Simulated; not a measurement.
**La₃InN (antiperovskite structure)**

Computed with an electronic-structure code (plane waves, PAW, 500 eV cutoff): r²SCAN, scalar-relativistic, no spin polarisation, Γ-centred 6×6×6 mesh, 0.05 eV Gaussian smearing; PAW files: the program's generated set soft_2.

```yaml
crystal:
  lattice:
    - [5.14020, 0.00000, 0.00000]
    - [0.00000, 5.14020, 0.00000]
    - [0.00000, 0.00000, 5.14020]
  atoms:
    - { symbol: La, position: [0.00000, 0.50000, 0.50000] }
    - { symbol: La, position: [0.50000, 0.00000, 0.50000] }
    - { symbol: La, position: [0.50000, 0.50000, 0.00000] }
    - { symbol: In, position: [0.00000, 0.00000, 0.00000] }
    - { symbol: N, position: [0.50000, 0.50000, 0.50000] }
```

The start was a prototype's sites filled with these elements; the Crystallography Open Database holds the compound in this structure.

The run above is the reference. The same cell was run again with other input settings; several of them aren't fit for production, so the rows show the settings' effect and aren't properties of the material.

```tsv
keys changed	outcome	ΔE (meV/atom)	P (GPa)	gap on the mesh (eV)	cell moment (μB)	largest force component (eV/Å)	SCF iterations	rough core-seconds	new warnings
none (reference)	converged	0.0	0.0	metal	–	0.000	–	–	–
scf.occupations.method: "gaussian" → "cold"; scf.occupations.width: 0.05 → 0.2; kpoints.mp_grid.shift: [0.5, 0.5, 0.5]	converged	-6.8	0.0	metal	–	0.000	8	10	–
scf.occupations.method: "gaussian" → "fermi_dirac"; scf.occupations.width: 0.05 → 0.3	converged	10.2	0.4	metal	–	0.000	8	22	–
scf.initial_density.chi_scale: 0.3; scf.occupations.method: "gaussian" → "cold"; scf.occupations.width: 0.05 → 0.3; kpoints.mp_grid.shift: [0.5, 0.5, 0.5]	converged	-5.9	0.0	metal	–	0.000	10	14	–
crystal.symmetry: {"detect": false}	converged	0.0	0.0	metal	–	0.000	8	130	–
scf.initial_density.chi_scale: 0.1	converged	0.0	0.0	metal	–	0.000	9	18	–
```

These changes also left energy (to 0.1 meV/atom), pressure, gap, moment and forces as in the reference: scf.algorithm: "direct_min" | accuracy: "low".

ΔE is the energy with the smearing extrapolated to zero. It is left out where the change alters the Hamiltonian or the spin treatment. The varied runs start from atomic densities (corrected by the program's trained start where that serves), with the default search for lower states unless a row changes it.

Question: What happens with these changes: kpoints.mp_grid.grid: [6, 6, 6] → [5, 5, 5]?

Answer: outcome converged, ΔE (meV/atom) -2.4, P (GPa) 0.1, gap on the mesh (eV) metal, largest force component (eV/Å) 0.000, SCF iterations 8, rough core-seconds 12.

Question: What happens with these changes: hamiltonian.hubbard: {"sites": [{"species": "La", "l": "f", "u_eff": 5.0}], "double_counting": "fll"}?

Answer: outcome converged, P (GPa) 1.7, gap on the mesh (eV) metal, largest force component (eV/Å) 0.000, SCF iterations 8, rough core-seconds 21, new warnings filled band counts differ across k points.

Changing scf.initial_density.chi_scale only steers the path to self-consistency, so the energy stays within 0.5 meV/atom.

Changing scf.algorithm only steers the path to self-consistency, so the energy stays within 0.5 meV/atom.

Of the reference: No spin–orbit coupling, a notable omission for heavy elements. The cell is a metal with an odd number of electrons, and spin polarisation wasn't tried.

Hardware used for the timed runs behind this: 4 threads of Arm Neoverse V1. The hosts were shared with other jobs. The program was a development build.
